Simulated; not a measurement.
LuVO4: what a change of scf.max_iter does

All numbers are calculated (PBE+U (V 3.25 eV, O 4 eV), collinear spin, no spin-orbit coupling; PAW set soft_2, 420 eV, k-mesh 2×2×2), not measured. These are the settings of the reference run.

Cell:

```
cell
1.0
     0.0000    0.0000   -6.3278
     0.0000    7.0857    0.0000
     7.0857    0.0000    0.0000
V Lu O
4 4 16
Direct
  0.0000 0.5000 0.5000
  0.5000 0.0000 0.0000
  0.7500 0.0000 0.5000
  0.2500 0.5000 0.0000
  0.7500 0.5000 0.0000
  0.2500 0.0000 0.5000
  0.5000 0.5000 0.5000
  0.0000 0.0000 0.0000
  0.1746 0.3142 0.5000
  0.6746 0.8142 0.0000
  0.5754 0.1858 0.5000
  0.0754 0.6858 0.0000
  0.5754 0.8142 0.5000
  0.0754 0.3142 0.0000
  0.6746 0.1858 0.0000
  0.1746 0.6858 0.5000
  0.3254 0.0000 0.1858
  0.8254 0.5000 0.6858
  0.9246 0.0000 0.6858
  0.4246 0.5000 0.1858
  0.9246 0.0000 0.3142
  0.4246 0.5000 0.8142
  0.8254 0.5000 0.3142
  0.3254 0.0000 0.8142
```

The cell has the charge +1 over a uniform background. The reference run of this cell is solved again as a single point with these keys changed:

| key | reference run | changed run |
| --- | --- | --- |
| scf.max_iter | not typed | 1 |

How far do the results move?

It doesn't converge (1 iterations).

Run times: 6 timed runs behind this (1 unconverged or failed) lasted 4.1 s to 2.4 min of wall time each (median 14 s), on 8 threads of Arm Neoverse V1. Of these: PBE+U single point (2 runs, 24 atoms), 7 to 14 s each; PBE+U cell relaxation (12 atoms), 58 s; PBE phonon run, 2.4 min. Each time covers all that its run computed. The hosts were shared, so the times are rough. The program was a development build.
